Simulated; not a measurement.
**Mg started in the widest void in diamond, 65 atoms, charge +3**

Theory: DFT, PBEsol, PAW, plane waves.

Command:

```sh
dft run in.yaml --threads 7 --pin off --max-ram 13300MiB --runs-dir r --events-out ev --progress --plain
```

The input less its lattice and atoms (starting moments on atoms near the defect: 1 μB in all):

```yaml
crystal:
  symmetry: { detect: false }
kpoints:
  mp_grid: { grid: [1, 1, 1], shift: [0.25, 0.25, 0.25] }
hamiltonian:
  xc: pbesol
total_charge: 3
magnetization:
  spin_polarized: true
scf:
  occupations: { method: fermi_dirac, width: 0.01 }
relax:
  f_tol: 0.03
  max_steps: 80
  escape_saddle: false
  adjacent_minimum: "off"
output:
  forces: true
  eigenvalues: true
  populations: true
  charged_corrections: { epsilon: 5.7 }
```

Start:

```
C Mg
1.0
     7.10761    0.00000    0.00000
     0.00000    7.10761    0.00000
     0.00000    0.00000    7.10761
C Mg
64 1
Cartesian
  7.0873 7.1008 7.0888
  0.0001 7.1076 3.5840
  7.0962 3.5612 7.0807
  0.0209 3.5555 3.5605
  3.5427 0.0027 7.0931
  3.5698 0.0046 3.5564
  3.5723 3.5153 7.0942
  3.5608 3.5485 3.5771
  0.8855 0.8650 0.8901
  0.9019 0.8768 4.4427
  0.8854 4.4171 0.9185
  0.8717 4.4292 4.4481
  4.4264 0.8733 0.8767
  4.4475 0.8932 4.4689
  4.4289 4.4328 0.8547
  4.4793 4.4416 4.4526
  1.7711 1.7644 7.1021
  1.7900 1.7649 3.5538
  1.7473 5.3552 0.0337
  1.8225 5.3376 3.5729
  5.3430 1.7743 0.0006
  5.3419 1.7456 3.5680
  5.3472 5.3372 7.0944
  5.3626 5.3544 3.5390
  2.6990 2.6676 0.8696
  2.6620 2.6471 4.4234
  2.6473 6.2050 0.8887
  2.6519 6.1963 4.4408
  6.2123 2.6621 0.8936
  6.2358 2.6764 4.4171
  6.2184 6.2202 0.8905
  6.2022 6.1850 4.4478
  1.7603 7.0923 1.8083
  1.7820 7.0730 5.3320
  1.7986 3.5344 1.7489
  1.7671 3.5633 5.3601
  5.3468 0.0032 1.7950
  5.3584 0.0012 5.3568
  5.3123 3.5504 1.7968
  5.3388 3.5730 5.3160
  2.6819 0.8688 2.6644
  2.6698 0.9181 6.2295
  2.6835 4.4411 2.6372
  2.6578 4.4237 6.2353
  6.2219 0.8955 2.6577
  6.2060 0.8795 6.2065
  6.2249 4.4597 2.6619
  6.2321 4.4229 6.1876
  7.1048 1.7973 1.7600
  7.1027 1.7803 5.3365
  7.0590 5.3507 1.7575
  0.0037 5.3468 5.3413
  3.5719 1.8037 1.8116
  3.5448 1.7885 5.3363
  3.5219 5.3220 1.7196
  3.5691 5.3452 5.3331
  0.9126 2.6537 2.6683
  0.8708 2.6646 6.2138
  0.8837 6.1927 2.6588
  0.9084 6.2055 6.2164
  4.4224 2.7013 2.6560
  4.4219 2.6693 6.2128
  4.4523 6.1830 2.6571
  4.4630 6.2081 6.2479
  2.6730 2.6588 2.6323
```

Steps:

```json
{"step": "start", "energy less the first (eV)": "0.000", "largest force component (eV/Å)": "11.125"}
{"step": "1", "energy less the first (eV)": "-5.756", "largest force component (eV/Å)": "5.928"}
{"step": "2", "energy less the first (eV)": "-8.339", "largest force component (eV/Å)": "0.753"}
{"step": "3", "energy less the first (eV)": "-8.390", "largest force component (eV/Å)": "0.165"}
{"step": "4", "energy less the first (eV)": "-8.397", "largest force component (eV/Å)": "0.058"}
{"step": "5", "energy less the first (eV)": "-8.398", "largest force component (eV/Å)": "0.057"}
{"step": "6", "energy less the first (eV)": "-8.398", "largest force component (eV/Å)": "0.063"}
{"step": "7", "energy less the first (eV)": "-8.399", "largest force component (eV/Å)": "0.045"}
{"step": "8", "energy less the first (eV)": "-8.399", "largest force component (eV/Å)": "0.035"}
{"step": "9", "energy less the first (eV)": "-8.399", "largest force component (eV/Å)": "0.038"}
{"step": "10", "energy less the first (eV)": "-8.399", "largest force component (eV/Å)": "0.031"}
{"step": "11", "energy less the first (eV)": "-8.399", "largest force component (eV/Å)": "0.020"}
```

A structure on the way, about -8.34 eV from the start:

```xyz
65
Lattice="7.1076 0.0000 0.0000 0.0000 7.1076 0.0000 0.0000 0.0000 7.1076" Properties=species:S:1:pos:R:3 pbc="T T T"
C     7.1060    7.1072    7.1048
C     7.0872    7.0928    3.5564
C     7.0892    3.5579    7.0896
C     7.0748    3.5668    3.5639
C     3.5559    7.0915    7.0900
C     3.5671    7.0778    3.5661
C     3.5655    3.5675    7.0748
C     3.6679    3.6748    3.6710
C     0.8914    0.8782    0.8858
C     0.8432    0.8315    4.4958
C     0.8402    4.4870    0.8362
C     0.8939    4.4360    4.4445
C     4.5005    0.8321    0.8400
C     4.4519    0.8791    4.4446
C     4.4481    4.4345    0.8872
C     4.5011    4.4875    4.4941
C     1.7602    1.7631    7.0737
C     1.6564    1.6601    3.6681
C     1.7715    5.3473    7.0897
C     1.7617    5.3621    3.5655
C     5.3474    1.7724    7.0867
C     5.3610    1.7644    3.5663
C     5.3300    5.3323    7.1076
C     5.3476    5.3500    3.5571
C     2.6731    2.6517    0.7492
C     2.6737    2.6599    4.5777
C     2.6703    6.2119    0.8698
C     2.6732    6.2124    4.4575
C     6.2237    2.6584    0.8707
C     6.2260    2.6579    4.4609
C     6.2236    6.2102    0.8854
C     6.2250    6.2118    4.4453
C     1.7624    7.0789    1.7605
C     1.7700    7.0898    5.3464
C     1.6607    3.6701    1.6611
C     1.7602    3.5659    5.3580
C     5.3499    7.0908    1.7702
C     5.3283    0.0019    5.3311
C     5.3586    3.5693    1.7615
C     5.3465    3.5597    5.3477
C     2.6700    0.7488    2.6658
C     2.6722    0.8615    6.2180
C     2.6730    4.5736    2.6690
C     2.6728    4.4510    6.2181
C     6.2249    0.8623    2.6662
C     6.2263    0.8783    6.2202
C     6.2231    4.4518    2.6658
C     6.2246    4.4368    6.2182
C     7.0742    1.7638    1.7594
C     7.0874    1.7722    5.3472
C     7.0903    5.3486    1.7714
C     7.1046    5.3312    5.3302
C     3.6746    1.6647    1.6575
C     3.5662    1.7635    5.3600
C     3.5676    5.3626    1.7635
C     3.5560    5.3491    5.3481
C     0.7518    2.6570    2.6630
C     0.8761    2.6574    6.2204
C     0.8768    6.2127    2.6667
C     0.8931    6.2107    6.2170
C     4.5834    2.6538    2.6656
C     4.4670    2.6573    6.2190
C     4.4656    6.2132    2.6644
C     4.4514    6.2124    6.2201
Mg    2.6642    2.6640    2.6640
```

End:

```
C Mg
1.0
     7.10761    0.00000    0.00000
     0.00000    7.10761    0.00000
     0.00000    0.00000    7.10761
C Mg
64 1
Direct
  0.99948 0.99966 0.00000
  0.99758 0.99777 0.50057
  0.99761 0.50025 0.99812
  0.99608 0.50161 0.50195
  0.50008 0.99762 0.99795
  0.50153 0.99609 0.50181
  0.50155 0.50149 0.99643
  0.51539 0.51589 0.51610
  0.12537 0.12359 0.12401
  0.11891 0.11762 0.63122
  0.11897 0.63076 0.11805
  0.12551 0.62444 0.62485
  0.63265 0.11747 0.11785
  0.62584 0.12409 0.62454
  0.62587 0.62416 0.12447
  0.63310 0.63134 0.63174
  0.24777 0.24796 0.99621
  0.23450 0.23519 0.51428
  0.24926 0.75195 0.99826
  0.24795 0.75370 0.50210
  0.75211 0.24931 0.99792
  0.75398 0.24830 0.50194
  0.74988 0.74999 0.00030
  0.75227 0.75240 0.50082
  0.37553 0.37333 0.10711
  0.37589 0.37503 0.64268
  0.37593 0.87394 0.12216
  0.37587 0.87440 0.62668
  0.87559 0.37398 0.12217
  0.87580 0.37419 0.62677
  0.87575 0.87398 0.12430
  0.87587 0.87423 0.62480
  0.24776 0.99586 0.24827
  0.24925 0.99791 0.75231
  0.23470 0.51387 0.23559
  0.24794 0.50178 0.75408
  0.75211 0.99761 0.24963
  0.74986 0.99999 0.75031
  0.75399 0.50163 0.24859
  0.75226 0.50050 0.75272
  0.37547 0.10666 0.37370
  0.37591 0.12176 0.87435
  0.37594 0.64221 0.37540
  0.37588 0.62627 0.87481
  0.87558 0.12177 0.37438
  0.87573 0.12390 0.87439
  0.87581 0.62636 0.37460
  0.87588 0.62439 0.87464
  0.99579 0.24796 0.24829
  0.99766 0.24958 0.75228
  0.99770 0.75193 0.24992
  0.99968 0.75006 0.75039
  0.51471 0.23419 0.23440
  0.50157 0.24836 0.75412
  0.50159 0.75377 0.24866
  0.50002 0.75243 0.75277
  0.10768 0.37392 0.37435
  0.12343 0.37408 0.87449
  0.12343 0.87407 0.37450
  0.12574 0.87399 0.87442
  0.64381 0.37439 0.37470
  0.62810 0.37406 0.87472
  0.62810 0.87433 0.37445
  0.62623 0.87412 0.87452
  0.37630 0.37479 0.37540
```

Self-consistency was reached.

Time: 58 s of wall time on 7 threads of a Neoverse-V2 processor, on a host shared with other runs; peak host memory 1.2 GiB.

(1) How much energy did the relaxation gain, and which atom moved most?

The moment started at 1 μB and ended at 1.0 μB; no other spin state is shown. The one k point has no symmetry partners, which can distort the end along one axis.

## Answers

(1) 8.40 eV in 11 steps, from a start with small random displacements (neighbours that lie too close to an added atom are first pushed off); atom 53 (C) moved 0.22 Å, the median atom 0.04 Å (drift of the whole cell removed).
